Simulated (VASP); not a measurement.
# MoS₂: relaxed cell and band gap, by functional and dispersion

MoS₂, P6_3/mmc (no. 194), 6 atoms in the cell.

| Functional | Dispersion | Volume (Å³/atom) | Change from the starting volume (fraction) | Gap, path and mesh (eV) |
|---|---|---|---|---|
| vdW-DF | in the functional | 19.85 | 0.111 | 1.01 |
| vdW-DF2 | in the functional | 20.08 | 0.124 | 0.79 |
| revPBE | D2 | 18.42 | 0.031 | 0.86 |
| TPSS | D4 without three-body term | 16.40 | -0.082 | 0.55 |

## Input of the first row

INCAR.step1:
```
SYSTEM = MoS2
  AGGAC = 0.0
  ALGO = Normal
  EDIFF = 1E-7
  EDIFFG = -0.002
  ENCUT = 600
  GGA = RE
  GGA_COMPAT = .False.
  IBRION = 2
  ISIF = 3
  ISMEAR = 0
  KPAR = 4
  LASPH = .True.
  LCHARG = .False.
  LREAL = .False.
  LUSE_VDW = .True.
  LWAVE = .False.
  NELM = 150
  NSW = 60
  PREC = Accurate
  SIGMA = 0.02
```

INCAR.step2, as INCAR.step1 but for:
```
- NSW = 60
+ NSW = 40
```

INCAR.step3, as INCAR.step2 but for:
```
- EDIFFG = -0.002
- IBRION = 2
- ISIF = 3
- NSW = 40
+ ISIF = 2
+ NBANDS = 35
```

KPOINTS:
```
k-points
0
Gamma
  7 7 2
```

KPOINTS_OPT:
```
path GMKGALHA,LM,KH
8
line-mode
reciprocal
 0.0000000000  0.0000000000  0.0000000000  G
 0.5000000000  0.0000000000  0.0000000000  M

 0.5000000000  0.0000000000  0.0000000000  M
 0.3333333333  0.3333333333  0.0000000000  K

 0.3333333333  0.3333333333  0.0000000000  K
 0.0000000000  0.0000000000  0.0000000000  G

 0.0000000000  0.0000000000  0.0000000000  G
 0.0000000000  0.0000000000  0.5000000000  A

 0.0000000000  0.0000000000  0.5000000000  A
 0.5000000000  0.0000000000  0.5000000000  L

 0.5000000000  0.0000000000  0.5000000000  L
 0.3333333333  0.3333333333  0.5000000000  H

 0.3333333333  0.3333333333  0.5000000000  H
 0.0000000000  0.0000000000  0.5000000000  A

 0.5000000000  0.0000000000  0.5000000000  L
 0.5000000000  0.0000000000  0.0000000000  M

 0.3333333333  0.3333333333  0.0000000000  K
 0.3333333333  0.3333333333  0.5000000000  H
```

POSCAR.step1:
```
MoS2
1.0
    3.1690000000      0.0000000000      0.0000000000
   -1.5845000000      2.7444345046      0.0000000000
    0.0000000000      0.0000000000     12.3240000000
Mo S
2 4
Direct
    0.6666666667      0.3333333333      0.7500000000
    0.3333333333      0.6666666667      0.2500000000
    0.6666666667      0.3333333333      0.3770000000
    0.3333333333      0.6666666667      0.8770000000
    0.6666666667      0.3333333333      0.1230000000
    0.3333333333      0.6666666667      0.6230000000
```

Commands (each step's output is kept before the next begins):
```
cat potpaw_PBE.64/Mo_sv/POTCAR potpaw_PBE.64/S/POTCAR > POTCAR
cp INCAR.step1 INCAR
cp POSCAR.step1 POSCAR
mpirun -np 4 vasp_std > vasp.out
cp CONTCAR POSCAR
rm WAVECAR CHG
cp INCAR.step2 INCAR
mpirun -np 4 vasp_std > vasp.out
cp CONTCAR POSCAR
rm WAVECAR CHG
cp INCAR.step3 INCAR
mpirun -np 4 vasp_std > vasp.out
```

Changes of row 3 against the first:
```
(all steps)
- LUSE_VDW = True
- AGGAC = 0.0
+ IVDW = 1
```

VASP 6.6.1 took 2578 s on 4 cores (Intel Xeon 6975P-C (Granite Rapids)), a shared host.
